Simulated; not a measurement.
Start of a relaxation of NbSnSe4:

```
CELL_PARAMETERS angstrom
-3.75000 3.75000 5.30000
3.75000 -3.75000 5.30000
3.75000 3.75000 -5.30000
ATOMIC_POSITIONS crystal
Nb 0.50000 0.50000 0.00000
Nb 0.00000 0.50000 0.50000
Sn 0.00000 0.50000 0.00000
Sn 0.00000 0.00000 0.50000
Se 0.76500 0.74000 0.02500
Se 0.23500 0.26000 0.97500
Se 0.21500 0.74000 0.47500
Se 0.78500 0.26000 0.52500
Se 0.24000 0.71500 0.97500
Se 0.76000 0.73500 0.47500
Se 0.24000 0.26500 0.52500
Se 0.76000 0.28500 0.02500
```

These are results of DFT PBE, scalar-relativistic, plane waves, PAW, not measurements. Cutoff 420 eV, Gaussian smearing, Γ-centred meshes. Cell and atoms relax first on a coarse mesh, the cell is then made exact in the group found at 0.06 to 0.08 Å, and last on a converged mesh; the steps can't lower the symmetry of their start. No spin polarisation.

A guess keeps its type if space group and coordination stay and the shape of the cell changes little (axis ratios within about 15 %, angles within 6°); the volume may change.

**Question.** Does this structure survive the relaxation?

**Answer.** It keeps its type. The symmetry stays Imma (No. 74). The volume per atom grows by 9.3 %, from 24.8 to 27.1 Å³. The shortest distance goes from 2.52 Å (Nb–Se and Sn–Se) to 2.59 Å (Nb–Se). Counting neighbours within 15 % of an atom's shortest distance, the start has Nb 6, Se 3, Sn 6 and the end Nb 6, Se 3, Sn 6.

Energies over the elements count from the elements' standard structures at the same level, with no fitted energy shifts. The references include grey tin.

**Question.** At what energy does it end?

**Answer.** −0.54 eV/atom. It lies below the elements, which doesn't yet make it stable against other compounds or structures.

The last run used a 6×6×6 mesh for its 12-atom cell and Gaussian smearing of 0.10 eV. The reference form of Se is held partly by dispersion forces, which this level lacks. A structure relaxed within its symmetry needn't be a true minimum.

Wall time of the runs with 12 atoms in the input, where recorded: PBE single point, 2 min; PBE cell relaxation (2 runs), 1.8 to 17 min each. They ran on one thread of Arm Neoverse V1. Launch command: `dft run input.yaml --threads 1 --pin off --max-ram 2560MiB --backend cpu --events-out ev --progress --plain --runs-dir out`. Each time covers all that its run computed. The hosts were shared, and the program was a development build.
